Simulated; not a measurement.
# Ta (square sheet): the cost of one run

Method: DFT PBE, with the methods named in each step.

1 further run of the same task is left out (it didn't finish).

## Step 1: The structure to begin with

The structure is tetragonal, space group P4/mmm (No. 123). Conventional cell: a = 2.588 Å, b = 2.588 Å, c = 16.000 Å, α = 90.00°, β = 90.00°, γ = 90.00°. Around Ta (site symmetry 4/mmm) lie 4 Ta at 2.59 Å.

Coordinates:

```
CELL_PARAMETERS angstrom
2.58849 0.00000 0.00000
0.00000 2.58849 0.00000
0.00000 0.00000 16.00000
ATOMIC_POSITIONS crystal
Ta 0.00000 0.00000 0.50000
```

The geometry comes from a relaxation by PAW.

## Step 2: The relaxed sheet, LAPW

input.yaml reads:

```yaml
crystal:
  lattice:
    - [2.5884940286, 0.0, 0.0]
    - [0.0, 2.5884940286, 0.0]
    - [0.0, 0.0, 16.0]
  atoms:
    - { symbol: Ta, position: [0.0, 0.0, 0.5] }
kpoints:
  mp_grid: { grid: [13, 13, 1] }
  band_path:
    path:
      - [0.0, 0.0, 0.0]
      - [0.0, 0.5, 0.0]
      - [0.5, 0.5, 0.0]
      - [0.0, 0.0, 0.0]
      - [0.0, 0.0, 0.5]
      - [0.0, 0.5, 0.5]
      - [0.5, 0.5, 0.5]
      - [0.0, 0.0, 0.5]
      - [0.0, 0.5, 0.0]
    npoints: 14
scf:
  occupations: { method: fermi_dirac, width: 0.03 }
hamiltonian:
  xc: pbe
  pseudopotentials: { kind: all_electron, lapw: { basis_error: 0.001 } }
output:
  forces: true
  stress: true
  eigenvalues: true
  populations: true
  dos: { projected: true, de: 0.2, e_range: [-14, 8] }
efield:
  axis: 3
  amplitude: 0
  dipole_correction: true
```

Started as:

```console
$ dft run input.yaml --threads 2 --pin off --max-ram 4096MiB --backend cpu --events-out ev --progress --plain --runs-dir out
```

What time and memory should one allow on 2 threads of Arm Neoverse V2, shared host?

About 31 s, with a peak of 0.61 GiB.
